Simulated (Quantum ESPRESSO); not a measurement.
The system is CuO.

```xyz
2
Lattice="2.5526 0.0000 0.0000 0.0000 2.5526 0.0000 0.0000 0.0000 2.5526" Properties=species:S:1:pos:R:3 pbc="T T T"
Cu    0.0000    0.0000    0.0000
O     1.2763    1.2763    1.2763
```

Measurements of this composition are mostly on another form, of space group No. 15.

Program: Quantum ESPRESSO 7.5. Alike in all runs: task single point; potentials or basis SSSP 1.3 efficiency PBE; no spin polarisation; cell as given; k mesh 10 × 10 × 10; cutoff (eV) 748; smearing fermi-dirac 0.05 eV.

Q: Order these runs on this cell by their pressure, lowest first.
A. level PBEsol+U; U Cu d U = 8 eV; mixing beta 0.3
B. level PBEsol+U; U Cu d U = 4 eV; mixing beta 0.3
C. level PBEsol+U; U Cu d U = 2 eV; mixing beta 0.3
D. level PBEsol+U; U Cu d U = 6 eV; mixing beta 0.3
E. level PBEsol; mixing beta 0.5

A: E (9.4 GPa), C (11.0 GPa), B (12.9 GPa), D (15.2 GPa), A (17.8 GPa).

Caveats: the potentials were made for another functional, which shifts forces and pressure; an odd number of electrons without spin polarisation forces a metal; a magnetic or distorted state may lie lower; the run has no spin polarisation; U without spin polarisation on a metal has little footing (some runs).

Wall-clock times with 2 atoms in the input: PBEsol single point, 23 s; PBEsol+U single point (4 runs), 30 to 34 s each. They ran on one thread of AMD EPYC 7571. Launch command: `OMP_NUM_THREADS=1 pw.x -in pw.in > pw.out`. Each time covers all that its run computed. The hosts were shared, so the times are rough.
